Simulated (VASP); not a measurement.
# Os: energy along a vibration (SMASS = -2)

Os, P4/nmm (no. 129), 2 atoms in the cell. PBEsol, energy along a line of displacements; PAW potentials Os (PBE set).

Mode: longitudinal mode at X; Step along the mode (Å): 0.01.

## Input

INCAR:
```
  GGA = PS
  PREC = Normal
  ENCUT = 300
  EDIFF = 1E-5
  ALGO = Normal
  LREAL = False
  LASPH = True
  ISMEAR = 1
  SIGMA = 0.15
  ISYM = 0
  LWAVE = False
  LCHARG = False
  IBRION = 0
  SMASS = -2
  POTIM = 1
  NSW = 9
  NELMIN = 4
  KPAR = 2
```

KPOINTS:
```
Automatic mesh
0
Gamma
  14 14 10
  0 0 0
```

POSCAR:
```
Os
1.0
    1.9450000000      1.9450000000      0.0000000000
   -1.9450000000      1.9450000000      0.0000000000
    0.0000000000      0.0000000000      3.8900000000
Os
2
Direct
    0.0000000000      0.0000000000     -0.0051413882
    0.5000000000      0.5000000000      0.5051413882

    0.0000000000   0.0000000000   0.0050000000
    0.0000000000   0.0000000000  -0.0050000000
```

Commands:
```
cat potpaw_PBE.64/Os/POTCAR > POTCAR
mpirun -np 2 vasp_std > vasp.out
```

## Result

- Harmonic frequency (THz, negative if unstable): 2.12
- Force constant (eV/Å²): 1.75
- Cubic term (eV/Å³): 0.0
- Quartic term (eV/Å⁴): -119

Energy along the mode:

| Displacement (Å) | Energy (meV) |
|---|---|
| -0.040 | 1.093 |
| -0.030 | 0.689 |
| -0.020 | 0.333 |
| -0.010 | 0.088 |
| 0.000 | 0.000 |
| 0.010 | 0.088 |
| 0.020 | 0.333 |
| 0.030 | 0.689 |
| 0.040 | 1.093 |

OSZICAR:
```
N       E                     dE             d eps       ncg     rms          rms(c)
DAV:   1     0.425903616263E+02    0.42590E+02   -0.56080E+03 28164   0.780E+02
DAV:   2    -0.228814690551E+02   -0.65472E+02   -0.59227E+02 27396   0.286E+02
DAV:   3    -0.256585720439E+02   -0.27771E+01   -0.26141E+01 27104   0.479E+01
DAV:   4    -0.257044922473E+02   -0.45920E-01   -0.45760E-01 26676   0.557E+00
DAV:   5    -0.257051848585E+02   -0.69261E-03   -0.69242E-03 26592   0.563E-01    0.236E+01
DAV:   6    -0.244161757796E+02    0.12890E+01   -0.16151E+00 25388   0.108E+01    0.102E+01
DAV:   7    -0.240909310928E+02    0.32524E+00   -0.92798E-01 27640   0.811E+00    0.552E-01
DAV:   8    -0.240843583944E+02    0.65727E-02   -0.63794E-03 24556   0.648E-01    0.280E-01
DAV:   9    -0.240824163924E+02    0.19420E-02   -0.11906E-03 25596   0.410E-01    0.503E-02
DAV:  10    -0.240824410809E+02   -0.24688E-04   -0.19524E-05 18404   0.431E-02    0.121E-02
DAV:  11    -0.240824225634E+02    0.18517E-04   -0.50931E-06 12336   0.337E-02    0.676E-03
DAV:  12    -0.240824176037E+02    0.49597E-05   -0.12083E-06 11988   0.147E-02
[... left out ...]
      7 T=  3813. E= -.23590356E+02 F= -.24083177E+02 E0= -.24082828E+02  EK= 0.49282E+00 SP= 0.00E+00 SK= 0.00E+00
      8 T=  3813. E= -.23590000E+02 F= -.24082821E+02 E0= -.24082452E+02  EK= 0.49282E+00 SP= 0.00E+00 SK= 0.00E+00
[... last step whole ...]
       N       E                     dE             d eps       ncg     rms          rms(c)
DAV:   1    -0.240824177008E+02    0.40335E-03   -0.25176E-03 11892   0.562E-01    0.850E-04
DAV:   2    -0.240824171495E+02    0.55131E-06   -0.19986E-07 12868   0.340E-03    0.645E-04
DAV:   3    -0.240824171455E+02    0.39781E-08   -0.23433E-08 11900   0.193E-03    0.473E-04
DAV:   4    -0.240824171473E+02   -0.17293E-08   -0.29186E-08 11844   0.146E-03
      9 T=  3813. E= -.23589596E+02 F= -.24082417E+02 E0= -.24082076E+02  EK= 0.49282E+00 SP= 0.00E+00 SK= 0.00E+00
```

Limits: NELMIN = 4 forces that many electronic steps, so a loose EDIFF looks better here than it is.

VASP 6.6.1 took 51 s on 2 cores (Intel Xeon Platinum 8488C (Sapphire Rapids)), a shared host.
